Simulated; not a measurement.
# Is this LiWO3 structure a true minimum?

It was reached by relaxing an invented guess, and it needn't be the stable form of this composition.

The calculation used an electronic-structure code, DFT PBE, scalar-relativistic, plane waves, PAW. Plane waves to 420 eV, a k mesh through Γ of 6×6×6 on the computed 10-atom cell and Gaussian smearing (0.10 eV); no spin polarisation.

The cell below (10 atoms, space group R3c (No. 161)) is relaxed within its symmetry.

```cif
data_structure
_symmetry_space_group_name_H-M 'P 1'
_symmetry_Int_Tables_number 1
_cell_length_a 5.4681
_cell_length_b 5.4681
_cell_length_c 5.4681
_cell_angle_alpha 56.658
_cell_angle_beta 56.658
_cell_angle_gamma 56.658
_cell_volume 106.69
loop_
_atom_site_label
_atom_site_type_symbol
_atom_site_fract_x
_atom_site_fract_y
_atom_site_fract_z
_atom_site_occupancy
Li1 Li 0.71238 0.71238 0.71238 1
Li2 Li 0.21238 0.21238 0.21238 1
W1 W 0.49473 0.49473 0.49473 1
W2 W 0.99473 0.99473 0.99473 1
O1 O 0.14161 0.75109 0.34959 1
O2 O 0.75109 0.34959 0.14161 1
O3 O 0.34959 0.14161 0.75109 1
O4 O 0.64161 0.84959 0.25109 1
O5 O 0.25109 0.64161 0.84959 1
O6 O 0.84959 0.25109 0.64161 1
```

For the test it was strained at random (σ = 1.5 % a component), the atoms were moved at random (σ = 0.10 Å), and all was relaxed again on a 6×6×6 mesh (in the run’s order of axes) with 0.20 eV smearing, with no symmetry imposed.

These runs have no spin–orbit coupling, which can matter for W.

Question: Does it come back?

Answer: It returns, within 1 meV/atom of the unmoved cell on that mesh and with the same symmetry when read at 0.1 Å (Cc at 0.01 Å, so small strains and shifts remain). No instability shows in this cell; modes of other wave vectors, which need another repeat, aren't tested.

Wall-clock times with 10 atoms in the input, where recorded: PBE single point, 5.9 s; PBE cell relaxation (2 runs), 47 s to 2.9 min each. They ran on one thread of Intel Xeon 6975P-C (Granite Rapids). Launch command: `dft run input.yaml --threads 1 --pin off --max-ram 2560MiB --backend cpu --events-out ev --progress --plain --runs-dir out`. The times give a sense of scale, and aren't a controlled comparison. The hosts were shared with other jobs. The program was a development build.
